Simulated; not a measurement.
Input deck for the program, then the block of the output on the nuclei.

The cell is a diffraction structure from the COD, relaxed with PBE at fixed cell and then changed (volume scaled by 0.94, ions relaxed).

```yaml
crystal:
  lattice:
    - [3.4912448915, 0.0, 0.0]
    - [0.0, 11.2769952835, 0.0]
    - [0.0, 0.0, 4.2788321229]
  atoms:
    - { symbol: V, position: [0.0, 0.8514993814, 0.1132758753] }
    - { symbol: V, position: [0.0, 0.1485006186, 0.1132758753] }
    - { symbol: V, position: [0.5, 0.3514993814, 0.8867241247] }
    - { symbol: V, position: [0.5, 0.6485006186, 0.8867241247] }
    - { symbol: O, position: [0.0, 0.8549974229, 0.4758663628] }
    - { symbol: O, position: [0.0, 0.1450025771, 0.4758663628] }
    - { symbol: O, position: [0.5, 0.3549974229, 0.5241336372] }
    - { symbol: O, position: [0.5, 0.6450025771, 0.5241336372] }
    - { symbol: O, position: [0.0, 0.6809045575, 0.994680789] }
    - { symbol: O, position: [0.0, 0.3190954425, 0.994680789] }
    - { symbol: O, position: [0.5, 0.1809045575, 0.005319211] }
    - { symbol: O, position: [0.5, 0.8190954425, 0.005319211] }
    - { symbol: O, position: [0.0, 0.0, 1.0016859307] }
    - { symbol: O, position: [0.5, 0.5, -0.0016859307] }
kpoints:
  mp_grid: { grid: [7, 2, 6] }
scf:
  occupations: { method: fermi_dirac, width: 0.02 }
hamiltonian:
  xc: pbe
  pseudopotentials: { kind: paw }
output:
  forces: true
  stress: true
  populations: true
  efg:
    quadrupole_moments_barn: { V: -0.052, O: -0.02558 }
    contact_densities: true
relax:
  f_tol: 0.02
  max_steps: 60
```

```sh
dft run input.yaml --threads 4 --pin off --max-ram 8192MiB --backend cpu --events-out ev --progress --plain --runs-dir out
```

The run relaxes the ions first, and the block belongs to the relaxed positions.

Of the output, the block on the nuclei alone is shown; the set-up, the SCF iterations, energies, forces and stress are cut. One atom of each set with nearly equal values is shown.

```
--- PAW observables at the nuclei: V_zz in 10²¹ V/m², potentials from the cell's mean, atoms counted from 1 ---
  atom   1  V  V_zz =    +0.927790   η = 0.2093   by run symmetry: allowed   C_q = -1.1666 MHz
            electrostatic potential = -2686.133617 V   contact ρ = 66018.523329 e/Å³
  atom   5  O  V_zz =    -1.164006   η = 0.6224   by run symmetry: allowed   C_q = +0.7200 MHz
            electrostatic potential = -620.952492 V   contact ρ = 2162.148597 e/Å³
  atom   9  O  V_zz =    -4.661501   η = 0.6872   by run symmetry: allowed   C_q = +2.8832 MHz
            electrostatic potential = -620.792890 V   contact ρ = 2157.444733 e/Å³
  atom  13  O  V_zz =    -5.668222   η = 0.0038   by run symmetry: allowed   C_q = +3.5059 MHz
            electrostatic potential = -620.908274 V   contact ρ = 2158.894337 e/Å³
```

The relaxation (5 steps) took 28 s of wall time (96 s of CPU time) and 0.83 GiB at its peak, on 4 threads of Intel Xeon Platinum 8259CL CPU @ 2.50GHz (Skylake/Cascade Lake) (x86_64; 16 cores open to the job, memory cap 8.0 GiB, no GPU), a shared host with a load of 0.4 a core.

At this changed cell the PBE pressure is 9 GPa.
